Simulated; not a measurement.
# Cr2B3: start and end of a relaxation

The cell of Cr2B3 is invented: random cell by space group and Wyckoff sites (P6/mmm, No. 191). The dimensions are guesses.

start.xyz

```xyz
5
Lattice="3.3578 0.0000 0.0000 -1.6789 2.9079 0.0000 0.0000 0.0000 4.8940" Properties=species:S:1:pos:R:3 pbc="T T T"
Cr    0.0000    1.9386    0.0000
Cr    1.6789    0.9693    0.0000
B     0.0000    0.0000    1.3290
B     0.0000    0.0000    3.5650
B     0.0000    0.0000    0.0000
```

Theory: DFT PBE, scalar-relativistic, plane waves, PAW. Cutoff 420 eV, Gaussian smearing, Γ-centred meshes. Cell and atoms relax first on a coarse mesh and then on a finer one. In between, the cell is made exact in the group found at 0.06 Å. In metals the finer mesh still leaves noise of several meV/atom or more. The steps can't lower the symmetry of their start. Collinear spin, starting moments Cr 3.0 (×2) μB; they died out on the coarse mesh, so the last step has no spin.

end.xyz

```xyz
5
Lattice="3.8384 0.0000 0.0000 -1.9192 3.3241 0.0000 0.0000 0.0000 4.7117" Properties=species:S:1:pos:R:3 pbc="T T T"
Cr    0.0000    2.2161    0.0000
Cr    1.9192    1.1080    0.0000
B     0.0000    0.0000    1.5548
B     0.0000    0.0000    3.1569
B     0.0000    0.0000    0.0000
```

The symmetry stays P6/mmm (No. 191). The volume per atom grows by 25.8 %, from 9.6 to 12.0 Å³. The shortest distance goes from 1.33 Å (B–B) to 1.55 Å (B–B). The ratio c/a of the conventional cell changes by a factor of 0.84. The energy falls by about 1.5 eV/atom (the start's value is from the coarse mesh).

```yaml
Volume_per_atom: 12.02 Å³
Density: 3.77 g/cm³
Formation_energy: +0.72 eV/atom
Gap_on_the_12×12×8_mesh_of_the_5-atom_cell: 0 eV (a metal)
```

Formation energies are uncorrected and refer to the elements' standard structures at the same level. It can't be a ground state, since the elements alone are lower.

The last run used Gaussian smearing of 0.10 eV. Trial moments died out on the coarse mesh, so the last step has no spin; another magnetic start might hold. A structure relaxed within its symmetry needn't be a true minimum. In all, the 3 runs took 3.2 min on 1 thread of Intel(R) Xeon(R) Processor @ 2.50GHz (Skylake/Cascade Lake), on a shared host.
